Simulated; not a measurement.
Theory: DFT PBE, scalar-relativistic, plane waves, PAW. All cells share a 420 eV cutoff and Γ-centred k meshes spaced at most about 0.3 Å⁻¹ (about 0.25 or finer for metals, 2π included). No spin polarisation.

These are static total energies at zero pressure.

Two relaxed structures of Cd3SnS4:

A.

```cif
data_structure
_symmetry_space_group_name_H-M 'P-6m2'
_symmetry_Int_Tables_number 187
_cell_length_a 4.6136
_cell_length_b 4.6136
_cell_length_c 11.3209
_cell_angle_alpha 90.000
_cell_angle_beta 90.000
_cell_angle_gamma 120.000
_cell_volume 208.69
loop_
_atom_site_label
_atom_site_type_symbol
_atom_site_symmetry_multiplicity
_atom_site_Wyckoff_symbol
_atom_site_fract_x
_atom_site_fract_y
_atom_site_fract_z
_atom_site_occupancy
Cd1 Cd 2 i 0.66667 0.33333 0.75402 1
Cd2 Cd 1 a 0.00000 0.00000 0.00000 1
Sn1 Sn 1 b 0.00000 0.00000 0.50000 1
S1 S 2 g 0.00000 0.00000 0.24520 1
S2 S 1 e 0.66667 0.33333 0.00000 1
S3 S 1 f 0.66667 0.33333 0.50000 1
```

B.

```cif
data_structure
_symmetry_space_group_name_H-M 'I4/mmm'
_symmetry_Int_Tables_number 139
_cell_length_a 5.6035
_cell_length_b 5.6035
_cell_length_c 11.0762
_cell_angle_alpha 90.000
_cell_angle_beta 90.000
_cell_angle_gamma 90.000
_cell_volume 347.78
loop_
_atom_site_label
_atom_site_type_symbol
_atom_site_symmetry_multiplicity
_atom_site_Wyckoff_symbol
_atom_site_fract_x
_atom_site_fract_y
_atom_site_fract_z
_atom_site_occupancy
Cd1 Cd 2 b 0.50000 0.50000 0.00000 1
Cd2 Cd 4 d 0.00000 0.50000 0.25000 1
Sn1 Sn 2 a 0.00000 0.00000 0.00000 1
S1 S 4 c 0.50000 0.00000 0.00000 1
S2 S 4 e 0.00000 0.00000 0.25832 1
```

Question: Which is lower in energy, and by how much?

Answer: B is lower, by 17 meV/atom. A has space group P-6m2 (No. 187), 26.1 Å³/atom and no gap on its mesh; B has Cd and Sn ordered on rock salt sites, space group I4/mmm (No. 139), 21.7 Å³/atom and no gap. Counting S atoms around Cd and Sn (those within 1.25 times the shortest such distance or 1.15 times the sum of covalent radii), A has Cd 5, Sn 5 and B has Cd 6, Sn 6. The denser one is the lower, and pressure would at first widen the difference. Both come from invented guesses. The lowest form computed isn't among them: it has Cd and Sn ordered on zinc blende sites, space group I-42m (No. 121), 28.0 Å³/atom and lies 29 meV/atom below the best shown.

The k mesh leaves some 4 meV/atom of noise in the energy of each metallic cell. The zero gap of P-6m2, I4/mmm may come from the functional, which often closes small gaps. Cells relaxed within their symmetry can be saddle points. Some candidate types were left out of the draw beforehand, so a known form may be missing.
